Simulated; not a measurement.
Free-standing sheet of CF (a trial structure of the chair type), relaxed with PBE+D3(BJ):

```
CELL_PARAMETERS angstrom
2.59830 0.00000 0.00000
-1.29915 2.25019 0.00000
0.00000 0.00000 32.00000
ATOMIC_POSITIONS crystal
C 0.33333 0.66667 0.50769
C 0.66667 0.33333 0.49231
F 0.33333 0.66667 0.55055
F 0.66667 0.33333 0.44945
```

Level of theory: DFT PBE+D3(BJ), scalar-relativistic, plane waves, PAW. Plane waves to 420 eV, a k mesh through Γ of 12×12×1 on the computed 4-atom cell and Gaussian smearing (0.02 eV); no spin polarisation. No periodic images along c.

For this level, the band gap on the sampled k points is 3.20 eV, the least direct gap is 3.20 eV (the gap is direct) and the ionisation potential from the Kohn-Sham band edge is 7.69 eV. The electron affinity from the Kohn-Sham band edge is 4.49 eV.

Q: What does r2SCAN give at the same atoms (12×12×1 mesh, 500 eV)?

A: Band gap on the sampled k points 3.67 eV; least direct gap 3.67 eV (the gap is direct); ionisation potential from the Kohn-Sham band edge 8.03 eV; electron affinity from the Kohn-Sham band edge 4.36 eV.

Wall times with 4 atoms in the input: r2SCAN single point, 17 s; PBE+D3(BJ) single point, 50 s. They ran on one thread (processor not recorded). Launch command: `dft run input.yaml --threads 1 --pin off --max-ram 3072MiB --backend cpu --events-out ev --progress --plain --runs-dir out`. This isn't a like-for-like benchmark. The program was a development build.
